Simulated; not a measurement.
# Two states of Ni$_{3}$Pb$_{2}$S$_{2}$

```
Pb Ni S
1.0
     5.61135    0.00000    0.00000
    -2.68729    4.64405    0.00000
     0.00000    0.00000   20.79062
Pb Ni S
2 3 2
Cartesian
  4.4742 0.6113 9.8336
  -0.6663 3.6373 12.2906
  0.5875 2.6015 10.0017
  0.6057 1.4674 11.9985
  2.0828 0.5505 9.9871
  2.2978 2.5734 11.2865
  -1.4965 3.6009 8.5000
```

Single point with r2SCAN, dipole correction along c. Cutoff 500 eV, PAW datasets, 4×4×1 (shifted by 0.5, 0, 0 steps) k mesh, fermi-dirac filling (width 0.0885 eV).

State A: Ni3 down, Ni4 down (collinear spin). State B: no moments (no spin polarisation).

Compare the two self-consistent states.

State A is lower by 10.8 meV an atom at zero smearing; in free energy at this smearing B lies +7.3 meV an atom from A.

| state | free energy (meV/atom) | largest moment in a small sphere (μB) | net moment (μB/cell) | gap on mesh (eV) | pressure (GPa) | largest force (eV/Å) |
| --- | --- | --- | --- | --- | --- | --- |
| A | 0.0 | 0.52 | 1.46 | metal | -1.0 | 2.46 |
| B | 7.3 | 0.00 | 0.00 | metal | -1.2 | 2.47 |

Origin: a slab in vacuum, so it need not be a known compound. Caveats: the exchange-correlation potential is rough where the density is thin; semilocal functionals often miss the gap of such magnets; the k mesh is coarse if the cell is a metal; atoms or cell far from equilibrium; stress is the mean over slab and vacuum.

Of two timed runs behind this (inputs of 7 atoms), the shorter took 60 s of wall time and the longer 4 min, on one thread (processor not recorded). The program was a development build.
